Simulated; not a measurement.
All numbers below come from an electronic-structure code, DFT PBE, scalar-relativistic, plane waves, PAW. Several structures of CaB3 were relaxed, and the powder pattern of one of them was computed from 10° to 70° in 2θ (λ = 1.5406 Å; lines under 1 % are left out).

Cu Kα1 powder pattern (kinematic, no thermal factors).
2θ (°) (relative intensity): 23.13 (87), 23.57 (100), 33.26 (47), 40.64 (54), 40.90 (48), 41.69 (23), 47.28 (11), 48.21 (12), 53.48 (17), 54.12 (18), 59.03 (5), 64.07 (8), 64.26 (12), 64.83 (11), 65.78 (17), 69.83 (5)

Problem. Which structure gives it?
1.

```cif
data_structure
_symmetry_space_group_name_H-M 'P6/mmm'
_symmetry_Int_Tables_number 191
_cell_length_a 4.8993
_cell_length_b 4.8993
_cell_length_c 4.8506
_cell_angle_alpha 90.000
_cell_angle_beta 90.000
_cell_angle_gamma 120.000
_cell_volume 100.83
loop_
_atom_site_label
_atom_site_type_symbol
_atom_site_symmetry_multiplicity
_atom_site_Wyckoff_symbol
_atom_site_fract_x
_atom_site_fract_y
_atom_site_fract_z
_atom_site_occupancy
Ca1 Ca 2 c 0.33333 0.66667 0.00000 1
B1 B 6 m 0.79632 0.20368 0.50000 1
```

2.

```cif
data_structure
_symmetry_space_group_name_H-M 'R32:H'
_symmetry_Int_Tables_number 155
_cell_length_a 7.6842
_cell_length_b 7.6842
_cell_length_c 4.5791
_cell_angle_alpha 90.000
_cell_angle_beta 90.000
_cell_angle_gamma 120.000
_cell_volume 234.15
loop_
_atom_site_label
_atom_site_type_symbol
_atom_site_symmetry_multiplicity
_atom_site_Wyckoff_symbol
_atom_site_fract_x
_atom_site_fract_y
_atom_site_fract_z
_atom_site_occupancy
Ca1 Ca 3 b 0.00000 0.00000 0.50000 1
B1 B 9 d 0.01414 0.66667 0.66667 1
```

3.

```cif
data_structure
_symmetry_space_group_name_H-M 'P6_3/mmc'
_symmetry_Int_Tables_number 194
_cell_length_a 5.5623
_cell_length_b 5.5623
_cell_length_c 3.3827
_cell_angle_alpha 90.000
_cell_angle_beta 90.000
_cell_angle_gamma 120.000
_cell_volume 90.64
loop_
_atom_site_label
_atom_site_type_symbol
_atom_site_symmetry_multiplicity
_atom_site_Wyckoff_symbol
_atom_site_fract_x
_atom_site_fract_y
_atom_site_fract_z
_atom_site_occupancy
Ca1 Ca 2 c 0.33333 0.66667 0.25000 1
B1 B 6 h 0.89475 0.78949 0.25000 1
```

4.

```cif
data_structure
_symmetry_space_group_name_H-M 'Immm'
_symmetry_Int_Tables_number 71
_cell_length_a 3.0325
_cell_length_b 5.7881
_cell_length_c 6.0222
_cell_angle_alpha 90.000
_cell_angle_beta 90.000
_cell_angle_gamma 90.000
_cell_volume 105.70
loop_
_atom_site_label
_atom_site_type_symbol
_atom_site_symmetry_multiplicity
_atom_site_Wyckoff_symbol
_atom_site_fract_x
_atom_site_fract_y
_atom_site_fract_z
_atom_site_occupancy
Ca1 Ca 2 a 0.00000 0.00000 0.00000 1
B1 B 4 j 0.50000 0.00000 0.63382 1
B2 B 2 c 0.00000 0.00000 0.50000 1
```

Solution. 2. Its strongest line, at 2θ = 23.57°, has d = λ/(2 sin θ) = 3.772 Å and is the (1 0 1) reflection of the conventional R32 cell with a = 7.684 Å, c = 4.579 Å. The others have their strongest lines at 41.3° (1); 32.3° (3); 30.9° (4).

The cells needn't be stable.
